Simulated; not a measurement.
A crystal relaxed with r2SCAN has space group C2/m (No. 12) and a = 13.729 Å, b = 3.853 Å, c = 8.983 Å, β = 103.1°.

```csv
atom,site,x,y,z
Y,4i,0.6397,0.0000,0.5341
La,4i,0.5216,0.5000,0.8044
La,4i,0.6967,0.0000,0.1487
Xx,4i,0.6824,0.5000,0.3498
Xx,4i,0.8277,0.0000,0.0060
Xx,4i,0.8491,0.0000,0.3347
Xx,4i,0.5030,0.0000,0.3473
Xx,2b,0.0000,0.5000,0.0000
```

The r2SCAN gap is indirect, 4.21 eV (k = (1/4, -0.255, -1/2) to C₂–Y₂ (0.25 of the way from C₂)), below the direct gap of 4.37 eV at C₂–Y₂ (0.45 of the way from C₂). The HSE06 gap is indirect, 5.28 eV (k = (1/4, -0.255, -1/2) to C₂–Y₂ (0.25 of the way from C₂)), below the direct gap of 5.46 eV at C₂–Y₂ (0.25 of the way from C₂). The PBE gap is indirect, 3.83 eV (D₂–A (0.05 of the way from D₂) to C₂–Y₂ (0.30 of the way from C₂)), below the direct gap of 3.96 eV at L₂. Meshes: r2SCAN 8×8×4, HSE06 4×4×2, PBE 8×8×4. r2SCAN's ε∞ is 4.3, 4.4 and 4.4 along x, y and z.

Question: Which element is Xx?
A. O
B. Te
C. Se
D. S

Answer: A. Xx is O: a 15-atom cell of La4Y2O9 built on the B-type structure (relaxed group C2/m). Y has 7 O at 2.22–2.69 Å; La has 7 O at 2.34–2.83 Å; La has 7 O at 2.35–2.73 Å; O has 3 Y at 2.43–2.69 Å and 3 La at 2.68–2.83 Å; O has 4 La at 2.35–2.43 Å; O has 2 Y at 2.25 Å and 2 La at 2.36–2.39 Å; O has 2 Y at 2.22–2.43 Å and 2 La at 2.34 Å; O has 6 La at 2.67–2.73 Å.

No spin polarisation and no zero-point or thermal motion; the cell was built from a prototype and may be hypothetical.

Spin-orbit coupling is left out.

Where an edge lies off the special points, it is a point of the mesh or the k point where a search put PBE's edge or least direct gap, reused for the other functionals, whose own edges may lie a little apart; PBE's own value is read along its path and can be a few hundredths of an eV high.

Coordinates of k points refer to the reciprocal vectors of the primitive cell of the runs.

The meshes of the hybrids are coarse, so their gaps aren't converged to the digits shown.

For a response run the program warns that the ground state's bands aren't all converged, so ε∞ carries an extra error.

Time and hardware: 7 timed runs behind this (inputs of 15 atoms) took 10 s to 5.4 min of wall time each (median 2.2 min), on one NVIDIA H100 GPU, with 2 threads of AMD EPYC 7R13 (Zen 3). Among them: r2SCAN single point, 10 s; PBE band structure, 19 s; r2SCAN relaxation, 38 s; HSE06 single point, 2.2 min; PBE relaxation, 5.4 min. This isn't a like-for-like benchmark. The hosts were shared with other jobs. The program was a development build.
